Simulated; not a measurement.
All numbers below come from an electronic-structure code, DFT PBE, scalar-relativistic, plane waves, PAW. All cells share a 420 eV cutoff and Γ-centred k meshes spaced about 0.3 Å⁻¹ or finer (0.25 for metals, 2π included). No spin polarisation in the final relaxations.

Each of these unrelaxed guesses is relaxed in cell and atoms within its symmetry. A guess keeps its type if space group and coordination stay and the shape of the cell changes little (axis ratios within about 15 %, angles within 6°); the volume may change.

1. SrZr5O

Space group Cmmm (No. 65). a = 7.124 Å, b = 8.292 Å, c = 5.060 Å, α = 90.00°, β = 90.00°, γ = 90.00°
```csv
atom,site,symmetry,x,y,z
Sr,2b,mmm,0.5000,0.0000,0.0000
Zr,8n,m..,0.5000,0.2659,0.7317
Zr,2c,mmm,0.5000,0.0000,0.5000
O,2a,mmm,0.0000,0.0000,0.0000
```

2. InTe4

Space group R-3m:H (No. 166). a = 4.300 Å, b = 4.300 Å, c = 29.200 Å, α = 90.00°, β = 90.00°, γ = 120.00°
```tsv
atom	site	symmetry	x	y	z
In	3a	-3m	0.0000	0.0000	0.0000
Te	6c	3m	0.6667	0.3333	0.7303
Te	6c	3m	0.0000	0.0000	0.7930
```

Task: Which keep their type?

Result: Guess 2 keeps its type.

```json
{"guess": "1", "kept": "no", "start group": "Cmmm", "end group": "Cmmm", "V start (Å³/atom)": "21.4", "V end": "22.0", "b/a and c/a, end over start": "1.53, 1.82", "nearest neighbours start": "O 4, Sr 6, Zr 4/6", "nearest neighbours end": "O 6, Sr 2, Zr 1/14"}
{"guess": "2", "kept": "yes", "start group": "R-3m", "end group": "R-3m", "V start (Å³/atom)": "31.2", "V end": "32.0", "b/a and c/a, end over start": "1.00, 0.93", "nearest neighbours start": "In 6, Te 6", "nearest neighbours end": "In 6, Te 6"}
```

Neighbours count within 15 % of an atom's shortest distance; end groups are read at 0.02 Å (0.05 Å in metals).

These runs have no spin–orbit coupling, which can matter for Te. In InTe4 R-3m an odd number of electrons in the primitive cell allows no gap without spin; a larger cell or a magnetic state could open one. A magnetic state wasn't ruled out in cells without spin, among them InTe4 R-3m. Cells relaxed within their symmetry can be saddle points.

In counts of neighbours, a slash parts the counts of unlike sites.

Time and hardware: 4 of the runs behind this (PBE cell relaxation; inputs of 5 to 7 atoms) took 33 s to 7.9 min of wall time each, on one thread of Intel Xeon at 2.5 GHz (Skylake/Cascade Lake) or Intel Xeon at 2.7 GHz. Launch command: `dft run input.yaml --threads 1 --pin off --max-ram 2560MiB --backend cpu --events-out ev --progress --plain --runs-dir out`. The hosts were shared, so the times are rough. The program was a development build.
